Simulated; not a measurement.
Sb started on an Al site and an Al vacancy, 3.11 Å apart on the ideal sites in wurtzite AlN, 95 atoms, charge 0

All numbers come from an electronic-structure code (PAW, plane waves, no spin–orbit coupling) at the single k point (¼, ¼, ¼) without its symmetry partners. The atoms were relaxed with PBEsol in a fixed cell; other functionals are single points on those atoms unless said otherwise. The valence top and gap of the host come from its small cell on a dense mesh, with the band extrema sought between the mesh points, lined up by the mean potential, PBEsol gap 4.09 eV, HSE06 gap 5.54 eV.

Cell: a = 9.341 Å, b = 10.787 Å, c = 9.967 Å, α = 90.00°, β = 90.00°, γ = 90.00°.

Nearest atoms after relaxation, from the placed atom (for vacancies from the middle of the vacant sites): N at 1.91 Å, N at 1.99 Å, N at 2.01 Å, N at 2.02 Å, N at 3.03 Å, Al at 3.08 Å, Al at 3.10 Å, Al at 3.13 Å.

Chemical potentials μ are those of reference phases of the elements at zero temperature by the same functional (the usual solids, diamond for C, grey Sn, and the molecules H2, N2, O2, F2, Cl2, Br2 and S8).

```csv
functional,E(defect) − E(host) − Σ nμ + q·E_VBM (eV),monopole (eV),alignment (eV),formation energy at E_F = VBM (eV),moment (μB),"wall time, shared host"
PBEsol,11.93,0.00,0.00,11.93,1.0,64 s on NVIDIA H100 (relaxation)
```

(1) Estimate the formation energy and moment that HSE06 gives on these atoms.

HSE06 one-electron levels near the gap (the ten most localised at most), from the host's valence top:

```csv
level (eV),spin,filling,atoms sharing it,element of the atom with most weight
-0.22,up,1.00,19.4,N
-0.21,down,1.00,17.6,N
-0.10,up,1.00,12.4,N
0.62,up,1.00,3.6,N
0.96,down,1.00,7.0,N
1.17,up,1.00,3.0,N
1.52,down,1.00,4.7,N
2.29,down,0.00,3.2,N
4.99,up,0.00,8.5,Sb
5.00,down,0.00,8.5,Sb
```

All elements are taken at their own reference at once; growth conditions shift these energies, within the limits that competing phases set.

One k point and a cell of this size can leave errors of several tenths of an eV in such numbers.

## Answers

(1) 12.71 eV at E_F = VBM, moment 1.0 μB.
